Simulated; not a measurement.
Equation of state of cadmium, simple cubic

Theory: DFT, r2SCAN, plane waves (500 eV) with PAW, scalar-relativistic. (PAW data from PBE, frozen cores regenerated.)

The cell is scaled uniformly from the relaxed one, with fractional coordinates and shape fixed. Energies are extrapolated to zero smearing, pressures are those at the given smearing. Magnetic state: spin not included.

| V (Å³/atom) | E − E₀ (meV/atom) | P (GPa) |
| --- | --- | --- |
| 22.377 | 60.6 | 7.27 |
| 23.394 | 25.0 | 4.25 |
| 24.412 | 6.1 | 1.93 |
| 25.429 | 0.0 | 0.16 |
| 26.446 | 3.7 | -1.20 |
| 27.463 | 14.8 | -2.23 |
| 28.480 | 31.5 | -3.00 |

Q: Fit a third-order Birch-Murnaghan equation.

A: V₀ = 25.51 Å³/atom, B₀ = 38 GPa, B₀′ = 5.8.

Time and hardware: 7 timed runs behind this (r2SCAN equation of state) took 4 to 8.9 s of wall time each (median 4.7 s), on one thread of Intel Xeon Platinum 8259CL (Skylake/Cascade Lake). Shared hosts; development build.
